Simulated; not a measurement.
Elements on the sites of an ideal hcp lattice, at a guessed lattice constant:

```
Al Ti
1.0
     4.35453   -2.51409   -4.64483
     4.35453   -2.51409    4.64483
    -1.45151   -7.54226    0.00000
Al Ti
10 10
Direct
  0.64167 0.89167 0.60000
  0.44167 0.69167 0.40000
  0.04167 0.29167 0.00000
  0.84167 0.09167 0.80000
  0.35833 0.10833 0.40000
  0.15833 0.90833 0.20000
  0.95833 0.70833 0.00000
  0.75833 0.50833 0.80000
  0.65833 0.40833 0.20000
  0.25833 0.00833 0.80000
  0.14167 0.39167 0.60000
  0.94167 0.19167 0.40000
  0.24167 0.49167 0.20000
  0.74167 0.99167 0.20000
  0.54167 0.79167 0.00000
  0.34167 0.59167 0.80000
  0.05833 0.80833 0.60000
  0.85833 0.60833 0.40000
  0.55833 0.30833 0.60000
  0.45833 0.20833 0.00000
```

Cell and atoms were relaxed without symmetry on coarser meshes and computed once more. These are results of an electronic-structure code, DFT PBE, scalar-relativistic, plane waves, PAW, not measurements.

Settings: cutoff 420 eV, Γ-centred mesh 5×5×5 on the computed 20-atom cell, Gaussian smearing of 0.10 eV; no spin polarisation.

The relaxation ran on 2×2×2 (shifted) k points with a smearing of 0.1 eV, from sites shaken by 0.02 Å.

Task: What does the relaxation give?

Result: A volume of 16.44 Å³/atom and no gap on the mesh. It lies 0.30 eV/atom below the elements' standard states (static lattices, no corrections for gases). The atoms leave their sites by 0.10 Å (root mean square) and 0.17 Å at most, and the cell stretches by up to 2.2 % at fixed volume.

```yaml
crystal:
  lattice:
    - [4.41284, -2.44954, -4.62780]
    - [4.36804, -2.49932, 4.61275]
    - [-1.40077, -7.31466, 0.04742]
  atoms:
    - { symbol: Al, position: [0.63870, 0.88854, 0.59743] }
    - { symbol: Al, position: [0.44012, 0.69099, 0.39972] }
    - { symbol: Al, position: [0.04338, 0.29300, 0.00312] }
    - { symbol: Al, position: [0.83923, 0.09283, 0.80877] }
    - { symbol: Al, position: [0.34772, 0.09980, 0.40507] }
    - { symbol: Al, position: [0.16629, 0.90302, 0.19868] }
    - { symbol: Al, position: [0.96076, 0.71180, 0.99735] }
    - { symbol: Al, position: [0.75122, 0.51053, 0.78865] }
    - { symbol: Al, position: [0.66126, 0.41353, 0.19156] }
    - { symbol: Al, position: [0.26710, 0.99616, 0.79634] }
    - { symbol: Ti, position: [0.14068, 0.38172, 0.60633] }
    - { symbol: Ti, position: [0.95288, 0.19272, 0.39221] }
    - { symbol: Ti, position: [0.24395, 0.48746, 0.21984] }
    - { symbol: Ti, position: [0.73773, 0.00875, 0.20830] }
    - { symbol: Ti, position: [0.55865, 0.80870, 0.99660] }
    - { symbol: Ti, position: [0.34293, 0.58744, 0.79177] }
    - { symbol: Ti, position: [0.04332, 0.80207, 0.60259] }
    - { symbol: Ti, position: [0.84765, 0.60993, 0.38770] }
    - { symbol: Ti, position: [0.55906, 0.30027, 0.58788] }
    - { symbol: Ti, position: [0.44839, 0.21850, 0.99688] }
```

The final mesh leaves forces up to 0.17 eV/Å and stresses up to 0.2 GPa: the relaxation ran on a coarser mesh, so the cell's shape, its bonds and its energy belong partly to that mesh.

Cost: 2 runs of about 3.4 core-minutes in all (earlier runs that led there not counted), on Intel Xeon 6975P-C (Granite Rapids) (shared hosts).